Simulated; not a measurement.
## BeAu, a slab in vacuum

```
Au Be
1.0
     2.98980    0.00000    0.00000
    -0.09154    4.12336    0.00000
     0.00000    0.00000   32.00002
Au Be
8 8
Cartesian
  2.8063 0.6802 8.5659
  2.8799 3.0240 10.4325
  0.1011 1.0100 12.6677
  0.0883 3.0492 14.8674
  -0.0174 0.9945 17.0454
  2.4895 2.9124 19.0010
  2.8863 0.6652 21.4329
  0.0984 2.5020 23.5000
  1.5023 3.1851 8.5000
  1.2882 1.3128 10.5172
  1.6244 3.2005 12.6726
  1.7843 1.1067 14.5573
  1.4673 2.6083 16.6856
  1.6246 0.8102 19.3997
  1.6936 2.7838 21.0080
  1.6265 1.0111 23.4179
```

Level: PBE, dipole correction along c, no spin polarisation; 420 eV; 6×5×1 (shifted by 0.5, 0.5, 0 steps) mesh; fermi-dirac occupations (width 0.1371 eV); the program, fixed geometry.

Task: Metal or insulator?

Result: It is a metal, with about 4.6 states/eV a cell as the mean within 0.25 eV of the Fermi level.

Task: Where is the largest force?

Result: The largest is on Au1: 4.19 eV/Å, components (1.19, 3.72, -1.54). It makes 150° with the line to a nearest neighbour, Be9 at 2.02 Å, pointing away from it.

Task: Is it stable against the elements?

Result: 0.15 eV an atom against the elements' usual phases (free molecules for gases, crystals otherwise, with no correction for O₂ or N₂), so at this geometry it isn't bound against them. Relaxing would lower it.

Origin: a slab in vacuum, so it need not be a known compound. Caveats: the exchange-correlation potential is rough where the density is thin; the k mesh is coarse if the cell is a metal; atoms or cell far from equilibrium; stress is the mean over slab and vacuum.

Run time: the run behind this (16 atoms in its input) took 86 s of wall time on 2 threads (processor not recorded). The program was a development build.
